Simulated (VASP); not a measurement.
# LuP in VASP: one cell, several levels of theory

LuP (rocksalt) is computed at one geometry. Runs: PBE, r2SCAN, PBEsol, PBE+SOC. The results are then set beside those of the unnamed code for the same cell.

The runs shown are made with VASP 6.6.1. PAW datasets, plane waves. No spin polarisation and no zero-point or thermal motion.

## 1. Starting point

The cell comes from an earlier relaxation with r2SCAN in another program.

The symmetry is Fm-3m (No. 225, cubic); a = 5.520 Å in the conventional setting, 21.02 Å³ an atom. Near Lu stand 6 P at 2.76 Å; near P stand 6 Lu at 2.76 Å.

Coordinates:

Space group Fm-3m (No. 225). a = 5.520 Å, b = 5.520 Å, c = 5.520 Å, α = 90.00°, β = 90.00°, γ = 90.00°
```
atom  site  symmetry       x       y       z
  Lu    4a      m-3m  0.0000  0.0000  0.0000
   P    4b      m-3m  0.5000  0.0000  0.0000
```

## 2. PBE at this geometry

Contents of INCAR:

```
ENCUT = 520.000000
SIGMA = 0.020000
EDIFF = 1.00e-07
GGA = PE
PREC = Accurate
IBRION = -1
ISIF = 2
ISMEAR = -1
NBANDS = 14
NELM = 120
NSW = 0
LASPH = .TRUE.
LCHARG = .FALSE.
LWAVE = .FALSE.
LREAL = .FALSE.
```

Contents of KPOINTS:

```
KPOINTS created by Atomic Simulation Environment
0
Gamma
8 8 8
0 0 0
```

Contents of KPOINTS_OPT:

```
special points
6
Reciprocal
0.0000000000 0.0000000000 0.0000000000 1
0.5000000000 0.0000000000 0.5000000000 1
0.5000000000 0.2500000000 0.7500000000 1
0.3750000000 0.3750000000 0.7500000000 1
0.5000000000 0.5000000000 0.5000000000 1
0.6250000000 0.2500000000 0.6250000000 1
```

Contents of POSCAR:

```
Lu P
 1.0000000000000000
    -0.0000000000000000    2.7599572900502949    2.7599572900502949
     2.7599572900502949    0.0000000000000000    2.7599572900502949
     2.7599572900502949    2.7599572900502949   -0.0000000000000000
 Lu  P
   1   1
Cartesian
  0.0000000000000000  0.0000000000000000  0.0000000000000000
  2.7599572900502944  2.7599572900502944  2.7599572900502944
```

The run uses the recommended PBE PAW datasets (14 valence electrons a neutral cell).

Launch:

```sh
> mpirun -np 1 vasp_std
```

Standard output, without the iteration lines:

```text
POSCAR found type information on POSCAR LuP
 POSCAR found :  2 types and       2 ions
 LDA part: xc-table for (Slater+PW92), standard interpolation
 POSCAR, INCAR and KPOINTS ok, starting setup
 FFT: planning ... GRIDC
 FFT: planning ... GRID_SOFT
 FFT: planning ... GRID
 WAVECAR not read
 entering main loop
 Start KPOINTS_OPT (optional k-point list driver)
k-point batch [1-6\6]
```

OSZICAR:

```text
N       E                     dE             d eps       ncg     rms          rms(c)
DAV:   1     0.376836258361E+02    0.37684E+02   -0.64084E+03  1212   0.106E+03
DAV:   2    -0.117375942008E+02   -0.49421E+02   -0.47022E+02  1350   0.398E+02
DAV:   3    -0.134244090836E+02   -0.16868E+01   -0.16649E+01  1260   0.495E+01
DAV:   4    -0.134401929391E+02   -0.15784E-01   -0.15651E-01  1212   0.275E+00
DAV:   5    -0.134402989291E+02   -0.10599E-03   -0.10597E-03  1080   0.235E-01    0.235E+01
DAV:   6    -0.130172125771E+02    0.42309E+00   -0.79214E-01  1364   0.103E+01    0.151E+01
DAV:   7    -0.130368619948E+02   -0.19649E-01   -0.24482E-01  1378   0.645E+00    0.358E+00
DAV:   8    -0.130286372917E+02    0.82247E-02   -0.46629E-02  1404   0.220E+00    0.221E-01
DAV:   9    -0.130286911333E+02   -0.53842E-04   -0.18239E-03  1250   0.304E-01    0.950E-02
DAV:  10    -0.130287145187E+02   -0.23385E-04   -0.78645E-05  1248   0.661E-02    0.682E-02
DAV:  11    -0.130287145037E+02    0.15082E-07   -0.46893E-05  1458   0.844E-02    0.334E-02
DAV:  12    -0.130287130608E+02    0.14429E-05   -0.36038E-06  1336   0.284E-02    0.982E-03
DAV:  13    -0.130287130442E+02    0.16618E-07   -0.39090E-07  1180   0.580E-03
   1 F= -.13028713E+02 E0= -.13028383E+02  d E =-.659307E-03
       N       E                     dE             ncg
DAV:   1     0.845367106155E+02   -0.31937E+04      252
DAV:   2    -0.201268173776E+03   -0.28580E+03      282
DAV:   3    -0.210530666646E+03   -0.92625E+01      246
DAV:   4    -0.210581719926E+03   -0.51053E-01      244
DAV:   5    -0.210583433920E+03   -0.17140E-02      244
DAV:   6    -0.210583448397E+03   -0.14476E-04      228
DAV:   7    -0.210583448797E+03   -0.40015E-06      260
DAV:   8    -0.210583448799E+03   -0.23830E-08      156
```

The lines after F= are the extra pass for the points of KPOINTS_OPT, at fixed density; their E is not a total energy.

OUTCAR, selected sections:

```text
k-points           NKPTS =     29   k-points in BZ     NKDIM =     29   number of bands    NBANDS=     14

   NELECT =      14.0000    total number of electrons

   dimension x,y,z NGX =    30 NGY =   30 NGZ =   30
   dimension x,y,z NGXF=    60 NGYF=   60 NGZF=   60

  energy-cutoff  :      520.00
  volume of cell :       42.05
      direct lattice vectors                 reciprocal lattice vectors
     0.000000000  2.759957290  2.759957290    -0.181162224  0.181162224  0.181162224
     2.759957290  0.000000000  2.759957290     0.181162224 -0.181162224  0.181162224
     2.759957290  2.759957290  0.000000000     0.181162224  0.181162224 -0.181162224

 k-points in reciprocal lattice and weights: KPOINTS created by Atomic Simulation Env
   0.00000000  0.00000000  0.00000000       0.002
   0.12500000  0.00000000  0.00000000       0.016
   0.25000000  0.00000000  0.00000000       0.016
   0.37500000  0.00000000  0.00000000       0.016
   0.50000000  0.00000000  0.00000000       0.008
   0.12500000  0.12500000  0.00000000       0.012
   0.25000000  0.12500000  0.00000000       0.047
   0.37500000  0.12500000  0.00000000       0.047
[... 21 more k-points ...]

 E-fermi :   4.3555

 k-point     1 :       0.0000    0.0000    0.0000
  band No.  band energies     occupation
      1     -21.6740      2.00000
      2     -21.6740      2.00000
      3     -21.6740      2.00000
      4      -6.5610      2.00000
      5       4.9819      0.00000
      6       4.9819      0.00000
      7       4.9819      0.00000
      8       6.1747      0.00000
      9       6.1747      0.00000
     10       6.1747      0.00000
     11       7.0208      0.00000
     12       7.0208      0.00000
     13       8.9010      0.00000
     14      13.2129      0.00000

 k-point     2 :       0.1250    0.0000    0.0000
  band No.  band energies     occupation
      1     -21.7020      2.00000
      2     -21.6770      2.00000
      3     -21.6770      2.00000
      4      -6.3398      2.00000
      5       3.6361      2.00000
      6       4.2021      1.99906
      7       4.2021      1.99906
      8       6.5298      0.00000
      9       6.5298      0.00000
     10       6.5859      0.00000
     11       8.0483      0.00000
     12       8.0483      0.00000
     13       9.9123      0.00000
     14      13.9280      0.00000

 k-point     3 :       0.2500    0.0000    0.0000
  band No.  band energies     occupation
      1     -21.7688      2.00000
      2     -21.6842      2.00000
      3     -21.6842      2.00000
      4      -5.7333      2.00000
      5       1.7526      2.00000
      6       3.2425      2.00000
      7       3.2425      2.00000
      8       6.9346      0.00000
      9       7.3282      0.00000
     10       7.3282      0.00000
     11       9.9417      0.00000
     12       9.9417      0.00000
     13      11.5544      0.00000
     14      14.3733      0.00000

 k-point     4 :       0.3750    0.0000    0.0000
  band No.  band energies     occupation
      1     -21.8341      2.00000
      2     -21.6913      2.00000
      3     -21.6913      2.00000
      4      -4.9462      2.00000
      5       0.1894      2.00000
      6       2.6224      2.00000
      7       2.6224      2.00000
      8       7.6205      0.00000
      9       8.4953      0.00000
     10       8.4953      0.00000
     11      10.7828      0.00000
     12      11.7768      0.00000
     13      11.7768      0.00000
     14      14.0256      0.00000

 k-point     5 :       0.5000    0.0000    0.0000
  band No.  band energies     occupation
      1     -21.8608      2.00000
      2     -21.6943      2.00000
      3     -21.6943      2.00000
      4      -4.5068      2.00000
      5      -0.5031      2.00000
      6       2.4112      2.00000
      7       2.4112      2.00000
      8       8.5295      0.00000
      9       9.3458      0.00000
     10       9.3458      0.00000
     11       9.3931      0.00000
     12      11.8759      0.00000
     13      11.8759      0.00000
     14      14.0189      0.00000

 k-point     6 :       0.1250    0.1250    0.0000
  band No.  band energies     occupation
      1     -21.7003      2.00000
      2     -21.6833      2.00000
      3     -21.6833      2.00000
      4      -6.2772      2.00000
      5       3.1472      2.00000
      6       4.3554      1.00247
      7       4.3554      1.00247
      8       5.7148      0.00000
      9       7.1808      0.00000
     10       7.3295      0.00000
     11       7.3295      0.00000
     12       8.0796      0.00000
     13      10.6483      0.00000
     14      14.1587      0.00000

 k-point     7 :       0.2500    0.1250    0.0000
  band No.  band energies     occupation
      1     -21.7492      2.00000
      2     -21.6928      2.00000
      3     -21.6893      2.00000
      4      -5.8327      2.00000
      5       1.9567      2.00000
      6       3.4176      2.00000
      7       3.7045      2.00000
      8       5.9140      0.00000
      9       7.5833      0.00000
     10       7.8662      0.00000
     11       8.7687      0.00000
     12       9.3959      0.00000
     13      12.3031      0.00000
     14      14.7455      0.00000

 k-point     8 :       0.3750    0.1250    0.0000
  band No.  band energies     occupation
      1     -21.8111      2.00000
      2     -21.7000      2.00000
      3     -21.6993      2.00000
      4      -5.1542      2.00000
      5       0.6977      2.00000
      6       2.5875      2.00000
      7       2.9882      2.00000
      8       6.5991      0.00000
      9       8.6533      0.00000
     10       8.6723      0.00000
     11      10.3212      0.00000
     12      10.9895      0.00000
     13      11.7587      0.00000
     14      14.3392      0.00000

 k-point     9 :       0.5000    0.1250    0.0000
  band No.  band energies     occupation
      1     -21.8478      2.00000
      2     -21.7097      2.00000
      3     -21.7007      2.00000
      4      -4.6033      2.00000
      5      -0.1660      2.00000
      6       2.2792      2.00000
      7       2.5560      2.00000
      8       7.6801      0.00000
      9       9.3251      0.00000
     10       9.4440      0.00000
     11       9.8935      0.00000
     12      11.2879      0.00000
     13      12.1892      0.00000
     14      13.9343      0.00000

[... the tables of k-points 10 to 29 left out ...]

  Total        0.1871723      0.1871723      0.1871723     -0.0000000     -0.0000000     -0.0000000
  in kB        7.1320631      7.1320631      7.1320631     -0.0000000     -0.0000000     -0.0000000
  external PRESSURE =       7.1320631 kB  Pullay stress =       0.0000000 kB

 POSITION                                       TOTAL-FORCE (eV/Angst)
 -----------------------------------------------------------------------------------
      0.00000      0.00000      0.00000         0.000000      0.000000      0.000000
      2.75996      2.75996      2.75996        -0.000000     -0.000000     -0.000000
 -----------------------------------------------------------------------------------
    total drift:                               -0.000000      0.000000      0.000000

  FREE ENERGIE OF THE ION-ELECTRON SYSTEM (eV)
  ---------------------------------------------------
  free  energy   TOTEN  =       -13.0287130442 eV

  energy  without entropy=      -13.0280537367  energy(sigma->0) =      -13.02838339
```

Hardware: 1 MPI rank of Intel Xeon Platinum 8488C, shared host.

The levels at the points of KPOINTS_OPT are read from vasprun.xml.

Levels at the named points, in eV from the top of band v (v: the last filled band by count, c: the next):

```
point    v−1      v      c   c+1
    Γ   0.00   0.00   1.19  1.19
    X  -1.31  -1.31  -0.99  2.86
    W  -3.12  -3.12   2.78  2.78
    K  -3.37  -2.00   0.94  4.16
    L  -2.57  -2.57   3.55  4.36
    U  -3.37  -2.00   0.94  4.16
```

At the PBE level the bands overlap by 0.99 eV: a metal or semimetal. The pressure is 0.71 GPa; the forces vanish within 0.01 eV/Å.

(Part 1 of 3 ends here.)

Time and hardware: 4 timed runs behind this (inputs of 2 atoms) took 25 s to 2.4 min of wall time each, on one MPI rank of Intel Xeon Platinum 8488C. For example: PBEsol single point, 25 s; PBE single point, 32 s; r2SCAN single point, 1.9 min. Launch command of the longest: `mpirun -np 1 vasp_ncl`. The times give a sense of scale, and aren't a controlled comparison. The machines were shared with other jobs.
